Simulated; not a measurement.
Level of theory: DFT PBE, scalar-relativistic, plane waves, PAW. All cells share a 420 eV cutoff and Γ-centred k meshes spaced about 0.3 Å⁻¹ or finer (0.25 for metals, 2π included). No spin polarisation.

Temperature and zero-point effects are left out.

Two forms of YLu2O4 were relaxed alike.

A.

```yaml
crystal:
  lattice:
    - [5.67779, 0.00000, 0.00000]
    - [0.00000, 3.34941, 0.00000]
    - [-1.64481, 0.00000, 5.52144]
  atoms:
    - { symbol: Y, position: [0.00000, 0.00000, 0.00000] }
    - { symbol: Lu, position: [0.50000, 0.00000, 0.50000] }
    - { symbol: Lu, position: [0.00000, 0.50000, 0.50000] }
    - { symbol: O, position: [0.21579, 0.00000, 0.70996] }
    - { symbol: O, position: [0.74458, 0.50000, 0.72981] }
    - { symbol: O, position: [0.78421, 0.00000, 0.29004] }
    - { symbol: O, position: [0.25542, 0.50000, 0.27019] }
```

B.

```yaml
crystal:
  lattice:
    - [3.94087, 0.00000, 0.00000]
    - [0.00000, 3.94087, 0.00000]
    - [0.00000, 0.00000, 8.48052]
  atoms:
    - { symbol: Y, position: [0.00000, 0.00000, 0.50000] }
    - { symbol: Lu, position: [0.50000, 0.50000, 0.76032] }
    - { symbol: Lu, position: [0.50000, 0.50000, 0.23968] }
    - { symbol: O, position: [0.50000, 0.00000, 0.66324] }
    - { symbol: O, position: [0.00000, 0.50000, 0.33676] }
    - { symbol: O, position: [0.00000, 0.50000, 0.66324] }
    - { symbol: O, position: [0.50000, 0.00000, 0.33676] }
```

Problem. Which form is favoured at zero pressure, and by what margin per atom?

Solution. B is lower, by 18 meV/atom. A has space group P2/m (No. 10), 15.0 Å³/atom and no gap on its mesh; B has space group P4/mmm (No. 123), 18.8 Å³/atom and no gap. Counting O atoms around Lu and Y (those within 1.25 times the shortest such distance or 1.15 times the sum of covalent radii, 1.27 where that leaves under three), A has Y 6, Lu 6 and B has Y 8, Lu 4. The lower one is the more open, so pressure narrows the difference. Both come from trial cells of a structure search, whose lowest cell (R-3m, 15.3 Å³/atom) lies 82 meV/atom below the lower of the two.

The k mesh leaves some 4 meV/atom of noise in the energy of each metallic cell. In P2/m, P4/mmm an odd number of electrons in the primitive cell allows no gap without spin; a larger cell or a magnetic state could open one. Cells relaxed within their symmetry can be saddle points. Some types were kept out of the candidates beforehand, so the set may lack a known form.

Run times: 3 of the runs behind this (PBE cell relaxation; inputs of 7 atoms) took 1.7 to 5.4 min of wall time each, on 1 to 4 threads of Arm Neoverse V2. Launch command of the longest: `dft run input.yaml --threads 1 --pin off --max-ram 2560MiB --backend cpu --events-out ev --progress --plain --runs-dir out`. The hosts were shared with other jobs. The program was a development build.
